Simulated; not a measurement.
The elements of this relaxed trial crystal are hidden behind letters.

```
lattice vectors (Å)
   4.3377    0.0000    0.0000
   0.0000    4.3377    0.0000
   0.0000    0.0000    4.3377
fractional positions
X 0.5000 0.5000 0.5000
Z 0.5000 0.0000 0.0000
Z 0.0000 0.5000 0.0000
Z 0.0000 0.0000 0.5000
```

The calculation used DFT PBE, scalar-relativistic, plane waves, PAW. Settings of the last relaxation (4-atom cell): 420 eV, 10×10×10 k points, Gaussian smearing of 0.10 eV, collinear spin.

| Property | Result |
| --- | --- |
| Space group | Pm-3m (No. 221) |
| Conventional cell | a = 4.338 Å |
| Volume per atom | 20.40 Å³ |
| Density | 3.22 g/cm³ |
| Energy over the elements | +0.21 eV/atom |
| Gap on the 10×10×10 mesh of the 4-atom cell | 0 eV (a metal) |
| Net moment per atom | 0.75 μB |

Energies are uncorrected and count from the elements' standard states at the same level.

Question: X is a d-block element of period 4 and Z is a p-block element of period 3. Which elements are they?

Answer: X = Cr, Z = Cl, so the formula is CrCl3. Density times volume gives a mean mass of 3.22 × 20.40/1.6605 = 39.6 u per atom, and this set has 39.6 u. Cr has 12 Cl at 3.07 Å; Cl has 4 Cr at 3.07 Å and 8 Cl at 3.07 Å. Other sets within the hints have nearly the same mass, so mass alone doesn't settle it; this one was computed.

In such compounds of Cr a zero gap at this level may well be an artefact, since no Hubbard U is applied. Another magnetic order may lie lower. A structure relaxed within its symmetry needn't be a true minimum.

Wall-clock times with 4 atoms in the input, where recorded: PBE single point, 7.6 s; PBE cell relaxation (2 runs), 28 to 35 s each. They ran on one thread of Arm Neoverse V1. Launch command: `dft run input.yaml --threads 1 --pin off --max-ram 2048MiB --backend cpu --events-out ev --progress --plain --runs-dir out`. The times give a sense of scale, and aren't a controlled comparison. The hosts were shared, and the program was a development build.
